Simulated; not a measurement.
**What a trial cell of Si₂Mo₅ relaxes into**

Computed with DFT PBE, scalar-relativistic, plane waves, PAW. Cutoff 420 eV, Gaussian smearing, Γ-centred meshes. Cell and atoms relax first on a coarse mesh, the cell is then made exact in the group found at 0.06 to 0.08 Å, and last on a converged mesh; the steps can't lower the symmetry of their start. No spin polarisation.

This trial cell of Si₂Mo₅ was written down by chemical analogy (Cmmm, No. 65). Its size is a guess.

```
CELL_PARAMETERS angstrom
2.55000 -4.41500 0.00000
2.55000 4.41500 0.00000
0.00000 0.00000 5.10000
ATOMIC_POSITIONS crystal
Si 0.00000 0.50000 0.00000
Si 0.50000 0.00000 0.00000
Mo 0.00000 0.00000 0.75000
Mo 0.00000 0.00000 0.25000
Mo 0.50000 0.50000 0.00000
Mo 0.33330 0.66670 0.50000
Mo 0.66670 0.33330 0.50000
```

The zero of energy is the elements' standard structures at the same level; no fitted shifts are applied.

Q: Which structure results?

A: The symmetry stays Cmmm (No. 65). The volume per atom shrinks by 9.4 %, from 16.4 to 14.9 Å³. The shortest distance goes from 2.55 Å (Si–Mo, Mo–Mo and Si–Si) to 2.41 Å (Mo–Mo). Conventional cell: a = 4.997 Å, b = 8.404 Å, c = 4.957 Å. Si is surrounded by 2 Mo at 2.44 Å, 2 Si at 2.50 Å and 8 Mo at 2.76–2.85 Å; Mo on a site of symmetry mm2 is surrounded by 2 Mo at 2.41–2.55 Å, 4 Si at 2.76 Å, 2 Mo at 2.80 Å and 6 Mo at 3.01–3.13 Å; around Mo on a site of symmetry mmm lie 4 Si at 2.44 Å and 8 Mo at 2.80–2.87 Å; Mo on a site of symmetry m2m has 11 Mo at 2.82–3.13 Å and 4 Si at 2.85 Å.

```
Si Mo
1.0
     2.49847   -4.20217    0.00000
     2.49847    4.20217    0.00000
     0.00000    0.00000    4.95675
Si Mo
2 5
Direct
  0.00000 0.50000 0.00000
  0.50000 0.00000 0.00000
  0.00000 0.00000 0.74325
  0.00000 0.00000 0.25675
  0.50000 0.50000 0.00000
  0.32822 0.67178 0.50000
  0.67178 0.32822 0.50000
```

Q: Give its energy and gap.

A: The formation energy is −0.10 eV/atom. The gap on the 8×8×6 mesh of the 7-atom cell is 0 eV (a metal).

Whether it is stable depends on the other phases of the system, which aren't compared here.

The last run used Gaussian smearing of 0.10 eV. A later test with randomly moved atoms came back to the same energy, though modes that don't fit the test's cell weren't probed.

Wall-clock times with 7 atoms in the input, where recorded: PBE single point, 22 s; PBE cell relaxation (2 runs), 21 s to 2 min each. They ran on one thread of Arm Neoverse V2. Launch command: `dft run input.yaml --threads 1 --pin off --max-ram 2560MiB --backend cpu --events-out ev --progress --plain --runs-dir out`. Each time covers all that its run computed. The hosts were shared, so the times are rough. The program was a development build.
